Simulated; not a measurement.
S (atom) over the lowest of the grid places tried on the rigid (100) face of LaHg, space group Pm-3m (No. 221) (last atom):

```
CELL_PARAMETERS angstrom
3.83700 0.00000 0.00000
0.00000 3.83700 0.00000
0.00000 0.00000 24.75550
ATOMIC_POSITIONS crystal
Hg 0.50000 0.50000 0.34336
La 0.00000 0.00000 0.42086
Hg 0.50000 0.50000 0.50217
La 0.00000 0.00000 0.57151
S 0.50000 0.50000 0.60984
```

All numbers below come from an electronic-structure code, DFT PBEsol, scalar-relativistic, plane waves, PAW. Plane waves to 420 eV, a k mesh through Γ of 8×8×1 on the computed 5-atom cell and Gaussian smearing (0.10 eV); no spin polarisation. The cell repeats along c with a dipole correction in the vacuum.

(1) How do the energy and the force along the normal change as the adatom is moved up or down?

The slab stays rigid and the adatom is held in the plane, where a sideways force can remain, so the lowest energy shown is no adsorption minimum.

Without spin polarisation the far tail lies too high for an open-shell atom.

Spin-orbit coupling is left out, which matters for the bands of heavy elements. The CsCl structure is a prototype's; whether LaHg takes it wasn't checked.

## Answers

(1) 
```tsv
height over the highest slab atom (Å)	E − E_min (eV)	F_z (eV/Å)
0.40	1.416	6.96
0.65	0.321	2.44
0.95	0.000	0.00
1.25	0.224	-1.42
1.65	1.072	-2.73
2.15	2.609	-2.90
2.95	4.433	-1.79
3.95	5.766	-0.93
```

Wall time of the runs, where recorded: PBEsol cell relaxation (2 atoms), 11 s; PBEsol single point (7 runs, 5 atoms), 23 to 32 s each; PBEsol relaxation (5 atoms), 2.4 min. They ran on 2 threads of Arm Neoverse N1. The times give a sense of scale, and aren't a controlled comparison. The hosts were shared, so the times are rough. The program was a development build.
